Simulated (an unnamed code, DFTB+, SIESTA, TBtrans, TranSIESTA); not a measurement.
# Transport through C5 chain between two Ag chains (relaxed at zero bias, lead layers held), part 5 of 6

Aim: how much does the transmission of C5 chain between two Ag chains (relaxed at zero bias, lead layers held) hang on the level of theory, and what does each level cost? The current runs along the third cell vector; the first and last atoms are layers of the leads.

SIESTA 5.4.2, the unnamed code, TranSIESTA 5.4.2, TBtrans 5.4.2 and DFTB+ 25.1 with libNEGF; PBE, numerical atomic orbitals (DZP), PseudoDojo norm-conserving files converted to PSML; other levels are named step by step (the session's first sound run).

So far, transmission at the Fermi level: step 3 (the same cell by plane waves, PBE) 1.4e-4; step 6 (TBtrans, PBE PseudoDojo norm-conserving, case PBE, DZP) 1.3e-4; step 8 (TBtrans, PBE PseudoDojo norm-conserving, case basis SZP) 1.3e-4. Also open channels of the lead: step 6 1.000; step 8 1.000.

**10. Transmission at zero bias, case DFTB, mio with added files**

Level of this step: DFTB with the mio-1-1 Slater-Koster set and added files for Ag, Si, Ga or As, self-consistent charges, non-equilibrium Green functions with a Poisson solver (DFTB+).

Changed here: DFTB, mio with added files. A cheaper Hamiltonian on the same geometry shows what the approximation costs. The hoppings are cut so that a layer touches its neighbours alone. The energy range is centred on the contact run's Fermi level.

File dftb_in.hsd:

```
Geometry = GenFormat {
  <<< "geo.gen"
}
Transport {
  Device {
    AtomRange = 1 15
    FirstLayerAtoms = 1 4 10 13
  }
  Contact {
    Id = "source"
    AtomRange = 16 21
    Potential [eV] = 0
    Temperature [K] = 300
  }
  Contact {
    Id = "drain"
    AtomRange = 22 27
    Potential [eV] = 0
    Temperature [K] = 300
  }
  Task = UploadContacts {}
}
Hamiltonian = DFTB {
  SCC = Yes
  SccTolerance = 1e-05
  MaxSccIterations = 250
  Mixer = Broyden {
    MixingParameter = 0.05
  }
  SlaterKosterFiles = Type2FileNames {
    Prefix = "skf/"
    Separator = "-"
    Suffix = ".skf"
  }
  MaxAngularMomentum {
    Ag = "d"
    C = "p"
  }
  TruncateSKRange = {
    SKMaxDistance [Angstrom] = 5.8
    HardCutoff = Yes
  }
  Filling = Fermi {
    Temperature [K] = 300
  }
  Electrostatics = Poisson {
    PoissonBox [Angstrom] = 14.00 14.00 32.91
    MinimalGrid [Angstrom] = 0.5 0.5 0.5
    PoissonAccuracy = 1e-6
    SavePotential = Yes
  }
  Solver = GreensFunction {
    Delta = 1e-05
    ContourPoints = 20 20
    LowestEnergy [eV] = -40.0
    RealAxisStep [eV] = 0.02
    EnclosedPoles = 3
  }
}
Analysis {
  TunnelingAndDos {
    EnergyRange [eV] = -6.5306 -2.5306
    EnergyStep [eV] = 0.025
    Delta = 1e-05
    Region {
      Atoms = 4:12
      Label = "channel"
    }
  }
}
ParserOptions {
  ParserVersion = 14
}
```

File geo.gen:

```
27 C
  Ag C
   1 1     4.500000     4.500000     1.330000
   2 1     4.500000     4.500000     3.990000
   3 1     4.500000     4.500000     6.650000
   4 1     4.500000     4.500000     9.226669
   5 1     4.500000     4.500000    11.822571
   6 2     4.500000     4.500000    13.823059
   7 2     4.500000     4.500000    15.121265
   8 2     4.500000     4.500000    16.442230
   9 2     4.500000     4.500000    17.763118
  10 2     4.500000     4.500000    19.061450
  11 1     4.500000     4.500000    21.064308
  12 1     4.500000     4.500000    23.668923
  13 1     4.500000     4.500000    26.258400
  14 1     4.500000     4.500000    28.918400
  15 1     4.500000     4.500000    31.578400
  16 1     4.500000     4.500000    -6.650000
  17 1     4.500000     4.500000    -3.990000
  18 1     4.500000     4.500000    -1.330000
  19 1     4.500000     4.500000   -14.630000
  20 1     4.500000     4.500000   -11.970000
  21 1     4.500000     4.500000    -9.310000
  22 1     4.500000     4.500000    34.238400
  23 1     4.500000     4.500000    36.898400
  24 1     4.500000     4.500000    39.558400
  25 1     4.500000     4.500000    42.218400
  26 1     4.500000     4.500000    44.878400
  27 1     4.500000     4.500000    47.538400
```

On the command line:

```
> OMP_NUM_THREADS=2 dftb+ > mio11.v0.out
```

The log of the run:

```text
|  DFTB+ development version (commit: a23bfb2)
[...]
WARNING!
-> Missing Fermi level - required to be set in solver block or read from a contact shift file
[...]
WARNING!
-> Missing Fermi level - required to be set in solver block or read from a contact shift file
[...]
WARNING!
-> Artificially truncating the SK table, this is normally a bad idea!
[...]
(negf_init) CONTACT INFO #1 "source"
[...]
Potential (with built-in):          0.0000000000 H            0.0000 eV
[...]
iSCC Total electronic   Diff electronic      SCC error
   51   -0.40028888E+02    0.37847231E-04    0.31354045E-04
[...]
Number of cycles executed =  2/ 60
[...]
iSCC Total electronic   Diff electronic      SCC error
   52   -0.40028914E+02   -0.49326297E-05    0.11326811E-04
[...]
Number of cycles executed =  1/ 60
[...]
iSCC Total electronic   Diff electronic      SCC error
[...]
53   -0.40028908E+02   -0.26300182E-04    0.10641525E-05
[...]
Total Energy:                      -39.5573978081 H        -1076.4116 eV
[...]
CALCULATION OF COHERENT TRANSMISSION: 161 points  parallelized on 1 processes
  contacts:   1  2 current:    0.00000E+00 A
```

One spin. Table of transmission by energy, zero at the Fermi level:

```tsv
energy (eV)	transmission
-2.000	4.1e-13
-1.800	0
-1.600	0
-1.400	0
-1.200	0
-1.000	0
-0.800	1.9e-5
-0.600	3.2e-5
-0.400	4.5e-5
-0.200	6.6e-5
0.000	7.9e-5
0.100	8.1e-5
0.200	8.0e-5
0.400	7.6e-5
0.600	7.4e-5
0.800	7.3e-5
1.000	7.3e-5
1.200	7.3e-5
1.400	7.2e-5
1.600	7.1e-5
1.800	6.9e-5
2.000	6.7e-5
```

The conductance is 7.9e-5 G0, 0.60 times that of the case PBE, DZP. The thermopower is negative, since T(E) rises through the Fermi level.

**11. The junction as a periodic cell**

This step: GFN1-xTB Hamiltonian of the periodic cell between leads' self-energies (DFTB+ 25.1).

Changed here: GFN1-xTB. A cheaper Hamiltonian on the same geometry shows what the approximation costs. The periodic cell gives self-consistent charges, from which the Hamiltonian is then written out; one principal layer of the lead was run in the same way.

File dftb_in.hsd:

```
Geometry = GenFormat {
  <<< "geo.gen"
}
Hamiltonian = xTB {
  Method = "GFN1-xTB"
  SccTolerance = 1e-06
  MaxSccIterations = 300
  Mixer = Broyden {
    MixingParameter = 0.1
  }
  Filling = Fermi {
    Temperature [K] = 300
  }
  KPointsAndWeights = SupercellFolding {
    1 0 0
    0 1 0
    0 0 2
    0.0 0.0 0.0
  }
}
Options {
  WriteChargesAsText = Yes
}
Analysis {
  MullikenAnalysis = Yes
  PrintForces = Yes
}
ParserOptions {
  ParserVersion = 14
}
```

File geo.gen:

```
15 S
  Ag C
   1 1     4.500000     4.500000     1.330000
   2 1     4.500000     4.500000     3.990000
   3 1     4.500000     4.500000     6.650000
   4 1     4.500000     4.500000     9.226669
   5 1     4.500000     4.500000    11.822571
   6 2     4.500000     4.500000    13.823059
   7 2     4.500000     4.500000    15.121265
   8 2     4.500000     4.500000    16.442230
   9 2     4.500000     4.500000    17.763118
  10 2     4.500000     4.500000    19.061450
  11 1     4.500000     4.500000    21.064308
  12 1     4.500000     4.500000    23.668923
  13 1     4.500000     4.500000    26.258400
  14 1     4.500000     4.500000    28.918400
  15 1     4.500000     4.500000    31.578400
  0.0 0.0 0.0
  9.000000 0.000000 0.000000
  0.000000 9.000000 0.000000
  0.000000 0.000000 32.908400
```

On the command line:

```
> OMP_NUM_THREADS=2 dftb+ > dftb.out
```

The log of the run:

```text
|  DFTB+ development version (commit: a23bfb2)
[...]
WARNING!
-> Dipole printed for extended system : value printed is not well defined
[...]
Mode:                        Static calculation
Self consistent charges:     Yes
SCC-tolerance:                 0.100000E-05
Max. scc iterations:                    300
[...]
Electronic solver:           Relatively robust
Mixer:                       Broyden mixer
[...]
-> parametrization:          GFN1-xTB
-> repulsion:                Yes
-> dispersion:               Yes
-> halogen bonding:          Yes
-> electrostatics:           Yes
   -> isotropic:             Yes
   -> anisotropic:           No
   -> third-order:           Yes
[...]
Included shells:            Ag:  d, s, p
                             C:  s, p
[...]
***  Geometry step: 0
 iSCC Total electronic   Diff electronic      SCC error
    1   -0.47119876E+02    0.00000000E+00    0.17927375E+01
    2   -0.46149671E+02   -0.47119876E+02    0.16884415E+01
    3   -0.40410724E+02    0.97020534E+00    0.17490701E+01
    4   -0.43862508E+02    0.57389462E+01    0.14876635E+01
    5   -0.44883426E+02   -0.34517834E+01    0.12003924E+01
    6   -0.46195710E+02   -0.10209187E+01    0.89022566E+00
    7   -0.45921916E+02   -0.13122831E+01    0.91132151E+00
    8   -0.47886748E+02    0.27379332E+00    0.58759011E+00
    9   -0.46545413E+02   -0.19648322E+01    0.85055819E+00
   10   -0.47848639E+02    0.13413354E+01    0.46853850E+00
   11   -0.48209015E+02   -0.13032258E+01    0.42570639E+00
   12   -0.48208373E+02   -0.36037632E+00    0.43399349E+00
   13   -0.48195483E+02    0.64173568E-03    0.44135693E+00
   14   -0.47312356E+02    0.12890612E-01    0.89064314E+00
   15   -0.48691926E+02    0.88312641E+00    0.13645428E+00
   16   -0.48749752E+02   -0.13795696E+01    0.99414197E-01
   17   -0.48487495E+02   -0.57825514E-01    0.30215941E+00
   18   -0.48562125E+02    0.26225678E+00    0.23675980E+00
   19   -0.48231288E+02   -0.74630198E-01    0.57743735E+00
[...]
20   -0.48730665E+02    0.33083671E+00    0.18266539E+00
   21   -0.48739646E+02   -0.49937657E+00    0.95430809E-01
   22   -0.48737178E+02   -0.89811346E-02    0.12362351E+00
   23   -0.48710526E+02    0.24681813E-02    0.10411445E+00
   24   -0.48750415E+02    0.26651961E-01    0.75789083E-01
[... further lines left out ...]
   31   -0.48755600E+02   -0.33317556E-01    0.16356299E-01
   32   -0.48754914E+02   -0.84367774E-03    0.21723309E-01
   33   -0.48755826E+02    0.68581038E-03    0.15135176E-01
   34   -0.48756361E+02   -0.91227696E-03    0.38608057E-02
   35   -0.48756361E+02   -0.53482684E-03    0.44729240E-02
   36   -0.48756340E+02    0.44424267E-06    0.38030070E-02
   37   -0.48756347E+02    0.20566660E-04    0.37324931E-02
   38   -0.48756370E+02   -0.72769244E-05    0.25110002E-02
   39   -0.48756382E+02   -0.22789349E-04    0.15782309E-02
[...]
40   -0.48756380E+02   -0.11844808E-04    0.16799887E-02
   41   -0.48756374E+02    0.16861654E-05    0.20881530E-02
   42   -0.48756389E+02    0.60698808E-05    0.76384499E-03
   43   -0.48756393E+02   -0.14820752E-04    0.26114357E-03
   44   -0.48756392E+02   -0.37335886E-05    0.38573101E-03
   45   -0.48756393E+02    0.85358024E-06    0.15440497E-03
   46   -0.48756395E+02   -0.15750006E-05    0.66521899E-04
   47   -0.48756395E+02   -0.12852664E-05    0.16406008E-04
   48   -0.48756394E+02    0.25008860E-06    0.82329168E-05
   49   -0.48756394E+02    0.93412361E-07    0.56130257E-05
   50   -0.48756394E+02   -0.33386598E-07    0.39088579E-05
   51   -0.48756394E+02    0.59454166E-08    0.33598764E-05
   52   -0.48756394E+02    0.45330779E-08    0.18512539E-05
   53   -0.48756394E+02    0.20838471E-07    0.10563019E-05
[...]
54   -0.48756394E+02   -0.66238215E-09    0.38596760E-06
Total Energy:                      -48.5051368526 H        -1319.8919 eV
Extrapolated to 0K:                -48.5080013856 H        -1319.9699 eV
Total Mermin free energy:          -48.5108659186 H        -1320.0478 eV
```

This step gave:

| Property | Result |
| --- | --- |
| Fermi energy | -8.744 eV |

**12. Transmission at zero bias, case GFN1-xTB**

File run.py:

```python
import json, re
import numpy as np
from numpy.linalg import inv, eigh, eigvalsh

Ha = 27.211386
n_lead, slices = 3, [0, 3, 9, 12]      # atoms of a principal layer; first atom of each slice of the device
order = list(range(15))      # atoms of the device by height
energies = np.arange(-2.0125, 2.0125 + 1e-9, 0.025)
eta, temperature, mesh, align = 0.0001, 300, (1, 1), True


def read(path):
    """Blocks (atom, neighbour, cell, matrix) of hamreal1.dat or overreal.dat."""
    words = re.sub(r'#.*', '', open(path).read()).split()
    n = int(words[0])
    norb = [int(w) for w in words[3:1 + 3 * n:3]]
    blocks, i = [], 1 + 3 * n
    while i < len(words):
        a, b, cell = int(words[i]) - 1, int(words[i + 2]) - 1, [int(w) for w in words[i + 3:i + 6]]
        m = np.array(words[i + 6:i + 6 + norb[a] * norb[b]], float).reshape(norb[a], norb[b])
        blocks.append((a, b, cell, m))
        i += 6 + m.size
    return np.r_[0, np.cumsum(norb)], blocks


def matrix(data, k, R):
    """The block between cell 0 and cell R along the current, at wave vector k across it."""
    at, blocks = data
    M = np.zeros((at[-1], at[-1]), complex)
    for a, b, c, m in blocks:
        phase = np.exp(2j * np.pi * (k[0] * c[0] + k[1] * c[1]))
        if c[2] == R:
            M[at[a]:at[a + 1], at[b]:at[b + 1]] += m * phase
        if c[2] == -R and a != b:      # a pair of unlike atoms is listed once
            M[at[b]:at[b + 1], at[a]:at[a + 1]] += m.T * phase.conjugate()
    return M


def fermi_level(folder):
    return float(re.search(r'Fermi level:.*H +(\S+) eV', open(folder + '/detailed.out').read())[1])


def surface(a0, a1):
    es, e, a, b = a0.copy(), a0.copy(), a1[0].copy(), a1[1].copy()
    for _ in range(200):
        g = inv(e)
        ag, bg = a @ g, b @ g
        es, e = es - ag @ b, e - ag @ b - bg @ a
        a, b = -ag @ a, -bg @ b
        if abs(a).max() < 1e-11:
            break
    return inv(es)


files = {f: [read(f'{f}/{x}') for x in ('hamreal1.dat', 'overreal.dat')] for f in ('lead', 'device')}
fermi = fermi_level('device')
at = files['device'][0][0]
cut = [np.concatenate([np.arange(at[a], at[a + 1]) for a in order[i:j]]) for i, j in zip(slices, slices[1:] + [len(order)])]
points = [(i, j) for i in range(mesh[0]) for j in range(mesh[1]) if (i, j) <= (-i % mesh[0], -j % mesh[1])]
weights = [(1 if (i, j) == (-i % mesh[0], -j % mesh[1]) else 2) / (mesh[0] * mesh[1]) for i, j in points]
T, N, top, tail, dropped = np.zeros(len(energies)), np.zeros(len(energies)), np.zeros((3, len(energies))), 0.0, 0.0
for (i, j), w in zip(points, weights):
    k = (i / mesh[0], j / mesh[1])
    H, S = Ha * matrix(files['device'][0], k, 0), matrix(files['device'][1], k, 0)
    (H0, H1, H2), (S0, S1) = [Ha * matrix(files['lead'][0], k, R) for R in range(3)], [matrix(files['lead'][1], k, R) for R in range(2)]
    n = len(H0)
    shift = np.mean(np.diag(H)[:n] - np.diag(H0)).real if align else fermi - fermi_level('lead')
    H0, H1, zero = H0 + shift * S0, H1 + shift * S1, fermi_level('lead') + shift
    tail = max(tail, abs(H2).max())
    dropped = max([dropped] + [abs(H[np.ix_(a, b)]).max() for a, b in zip(cut, cut[2:])])
    for m, e in enumerate(energies):
        z = zero + e + 1j * eta
        a0, up, down = z * S0 - H0, z * S1 - H1, z * S1.conj().T - H1.conj().T
        sl, sr = down @ surface(a0, (down, up)) @ up, up @ surface(a0, (up, down)) @ down
        gl, gr = 1j * (sl - sl.conj().T), 1j * (sr - sr.conj().T)
        A = (zero + e) * S - H
        g = g1 = inv(A[np.ix_(cut[0], cut[0])] - sl)
        for a, b in zip(cut, cut[1:]):
            v = A[np.ix_(a, b)]
            g = inv(A[np.ix_(b, b)] - v.conj().T @ g @ v - (sr if b is cut[-1] else 0))
            g1 = -g1 @ v @ g
        x, u = eigh(gl)
        root = u * np.sqrt(x.clip(0))
        t = eigvalsh(root.conj().T @ g1 @ gr @ g1.conj().T @ root)[::-1].clip(0)
        bulk = inv(a0 - sl - sr)
        T[m] += w * t.sum()
        N[m] += w * np.trace(gl @ bulk @ gr @ bulk.conj().T).real
        top[:, m] += w * t[:3]

print(f'orbitals: device {at[-1]}, principal layer {n}; slices {len(cut)}; k points {len(points)}')
print(f'Fermi level of the device cell {fermi:.4f} eV; shift of the lead {shift:.4f} eV; zero of energy (Fermi level of the lead) {zero:.4f} eV')
print(f'largest element left out: past the next layer of the lead {tail:.1e} eV, between slices {dropped:.1e} eV')
print('  E-E_F (eV)   T (one spin)   channels   three largest eigenchannels')
for row in zip(energies, T, N, *top):
    print('%10.3f  %12.4e  %9.4f  %10.3e %10.3e %10.3e' % row)
kT = 8.617333e-5 * temperature
fine = np.linspace(energies[0], energies[-1], 6001)
y = np.exp(np.interp(fine, energies, np.log(T + 1e-30)))
f = 1 / (1 + np.exp(np.clip(fine / kT, -200, 200)))
G = np.trapezoid(y * f * (1 - f) / kT, fine)
seebeck = -np.trapezoid(y * f * (1 - f) / kT * fine, fine) / (G * temperature) * 1e6
print(f'conductance at {temperature} K: {G:.5g} G0 a cell; thermopower {seebeck:.4g} uV/K')
json.dump(dict(E=energies.tolist(), T=T.tolist(), N=N.tolist(), top=top.tolist(), G=G, seebeck=seebeck, tail=tail, dropped=dropped,
               shift=shift, orbitals=int(at[-1]), lead=n), open('result.json', 'w'))
```

device/dftb_in.hsd, as its differences from dftb_in.hsd of step 11:

```diff
@@ -19,9 +19,7 @@
   }
+  ReadInitialCharges = Yes
 }
 Options {
-  WriteChargesAsText = Yes
-}
-Analysis {
-  MullikenAnalysis = Yes
-  PrintForces = Yes
+  ReadChargesAsText = Yes
+  WriteRealHS = Yes
 }
```

On the command line:

```
> (cd lead && OMP_NUM_THREADS=2 dftb+ > dump.out)
> (cd device && OMP_NUM_THREADS=2 dftb+ > dump.out)
> OMP_NUM_THREADS=2 python run.py
```

The log of the run:

```text
orbitals: device 110, principal layer 27; slices 4; k points 1
Fermi level of the device cell -8.7442 eV; shift of the lead -0.4442 eV; zero of energy (Fermi level of the lead) -8.7223 eV
largest element left out: past the next layer of the lead 3.6e-05 eV, between slices 6.7e-05 eV
  E-E_F (eV)   T (one spin)   channels   three largest eigenchannels
    -2.013    1.4274e+00     2.9969   7.090e-01  7.090e-01  9.403e-03
    -1.988    1.3483e+00     2.9966   6.693e-01  6.693e-01  9.678e-03
    -1.963    1.3207e+00     2.9962   6.553e-01  6.553e-01  9.981e-03
    -1.938    1.3587e+00     2.9954   6.742e-01  6.742e-01  1.032e-02
    -1.913    1.4822e+00     2.9935   7.357e-01  7.357e-01  1.068e-02
[... further lines left out ...]
     1.912    4.5772e-01     1.9987   2.289e-01  2.289e-01  4.728e-15
     1.937    5.0613e-01     1.9988   2.531e-01  2.531e-01  3.880e-15
     1.962    5.5223e-01     1.9988   2.761e-01  2.761e-01  3.232e-15
     1.987    5.9651e-01     1.9989   2.983e-01  2.983e-01  2.637e-15
     2.012    6.3922e-01     1.9990   3.196e-01  3.196e-01  2.277e-15
conductance at 300 K: 7.4878e-05 G0 a cell; thermopower -49.26 uV/K
```

One spin; set to 0 where a lead has no channel. Transmission against energy, zero at the Fermi level:

```tsv
energy (eV)	transmission
-1.988	1.35
-1.913	1.48
-1.812	0.0125
-1.712	0.0149
-1.613	0.0169
-1.512	0.0162
-1.413	0.0105
-1.312	0.00203
-1.212	0
-1.113	0
-1.012	0
-0.912	0
-0.812	0
-0.713	0
-0.613	0
-0.512	0
-0.412	0
-0.312	0
-0.212	0
-0.113	3.8e-5
-0.013	6.3e-5
0.113	1.4e-4
0.212	1.8e-4
0.312	2.0e-4
0.412	2.1e-4
0.512	2.3e-4
0.613	2.3e-4
0.713	2.3e-4
0.812	2.3e-4
0.912	2.3e-4
0.988	2.2e-4
1.113	1.9e-4
1.212	1.5e-4
1.288	1.2e-4
1.413	4.6e-5
1.488	0
1.613	0
1.712	0
1.788	0.108
1.913	0.458
1.988	0.597
```

The conductance is 7.5e-5 G0, 0.57 times that of the case PBE, DZP. The thermopower is negative, since T(E) rises through the Fermi level.

(Continued in part 6 of 6.)

[Logs are printed without paths, hosts, clocks, repeated set-up lines and the standing remarks that a program may print on its own settings, such as how far it seeks lower states.]

[Hosts, paths, dates, database ids (printed as entryN), source tags and the programs' standing remarks are cut or masked in the printed files.]

[The hand estimate by Mott's formula is printed only where it lies within 25 % of the full integral.]
